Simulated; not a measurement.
Method: DFT PBE, scalar-relativistic, plane waves, PAW. Settings: cutoff 420 eV, Γ-centred meshes spaced at most about 0.3 Å⁻¹, and about 0.25 Å⁻¹ or finer for metals (2π included), Gaussian smearing. No spin polarisation in the final relaxations.

Temperature and zero-point effects are left out. All come from trial cells, and lower structures may exist.

Task: These unrelaxed guesses for BiTe₅ are each relaxed within their symmetry. Order them by the energy at which they end, lowest first.
A.

```cif
data_structure
_symmetry_space_group_name_H-M 'P6/mmm'
_symmetry_Int_Tables_number 191
_cell_length_a 6.7042
_cell_length_b 6.7042
_cell_length_c 5.3996
_cell_angle_alpha 90.000
_cell_angle_beta 90.000
_cell_angle_gamma 120.000
_cell_volume 210.17
loop_
_atom_site_label
_atom_site_type_symbol
_atom_site_symmetry_multiplicity
_atom_site_Wyckoff_symbol
_atom_site_fract_x
_atom_site_fract_y
_atom_site_fract_z
_atom_site_occupancy
Bi1 Bi 1 a 0.00000 0.00000 0.00000 1
Te1 Te 3 g 0.00000 0.50000 0.50000 1
Te2 Te 2 c 0.33333 0.66667 0.00000 1
```

B.

```cif
data_structure
_symmetry_space_group_name_H-M 'P-62m'
_symmetry_Int_Tables_number 189
_cell_length_a 6.8090
_cell_length_b 6.8090
_cell_length_c 6.1226
_cell_angle_alpha 90.000
_cell_angle_beta 90.000
_cell_angle_gamma 120.000
_cell_volume 245.83
loop_
_atom_site_label
_atom_site_type_symbol
_atom_site_symmetry_multiplicity
_atom_site_Wyckoff_symbol
_atom_site_fract_x
_atom_site_fract_y
_atom_site_fract_z
_atom_site_occupancy
Bi1 Bi 1 b 0.00000 0.00000 0.50000 1
Te1 Te 3 f 0.00000 0.33453 0.00000 1
Te2 Te 2 d 0.66667 0.33333 0.50000 1
```

C.

```cif
data_structure
_symmetry_space_group_name_H-M 'P4/mmm'
_symmetry_Int_Tables_number 123
_cell_length_a 7.0148
_cell_length_b 7.0148
_cell_length_c 4.5351
_cell_angle_alpha 90.000
_cell_angle_beta 90.000
_cell_angle_gamma 90.000
_cell_volume 223.16
loop_
_atom_site_label
_atom_site_type_symbol
_atom_site_symmetry_multiplicity
_atom_site_Wyckoff_symbol
_atom_site_fract_x
_atom_site_fract_y
_atom_site_fract_z
_atom_site_occupancy
Bi1 Bi 1 d 0.50000 0.50000 0.50000 1
Te1 Te 4 l 0.73912 0.00000 0.00000 1
Te2 Te 1 c 0.50000 0.50000 0.00000 1
```

D.

```cif
data_structure
_symmetry_space_group_name_H-M 'P4/mmm'
_symmetry_Int_Tables_number 123
_cell_length_a 3.7101
_cell_length_b 3.7101
_cell_length_c 15.7160
_cell_angle_alpha 90.000
_cell_angle_beta 90.000
_cell_angle_gamma 90.000
_cell_volume 216.33
loop_
_atom_site_label
_atom_site_type_symbol
_atom_site_symmetry_multiplicity
_atom_site_Wyckoff_symbol
_atom_site_fract_x
_atom_site_fract_y
_atom_site_fract_z
_atom_site_occupancy
Bi1 Bi 1 c 0.50000 0.50000 0.00000 1
Te1 Te 2 h 0.50000 0.50000 0.33448 1
Te2 Te 2 g 0.00000 0.00000 0.17599 1
Te3 Te 1 b 0.00000 0.00000 0.50000 1
```

Result: B (ends in P-62m, 0 meV/atom), D (ends in P4/mmm, 100 meV/atom), C (ends in P4/mmm, 0.31 eV/atom), A (ends in P6/mmm, CaCu5 type, 0.33 eV/atom). Even the lowest end lies +0.13 eV/atom against the elements.

No dispersion correction is applied, so the spacing and binding between layers, chains or molecules are poorly described (P4/mmm at 52.1 Å³/atom), and this can change margins and order among such cells. These runs have no spin–orbit coupling, which can matter for Bi and Te. In P-62m, P4/mmm at 29.4 Å³/atom, P4/mmm at 52.1 Å³/atom, P6/mmm an odd number of electrons in the primitive cell allows no gap without spin; a larger cell or a magnetic state could open one. A magnetic state wasn't ruled out in cells without spin, among them P-62m, P4/mmm at 29.4 Å³/atom, P4/mmm at 52.1 Å³/atom, P6/mmm. Cells relaxed within their symmetry can be saddle points. Some types were kept out of the candidates beforehand, so the set may lack a known form.

Run times: 4 of the runs behind this (PBE cell relaxation; inputs of 6 atoms) needed 29 s to 2.5 min of wall time each, on one thread of Intel Xeon 6975P-C (Granite Rapids). Launch command: `dft run input.yaml --threads 1 --pin off --max-ram 2560MiB --backend cpu --events-out ev --progress --plain --runs-dir out`. The hosts were shared, and the program was a development build.
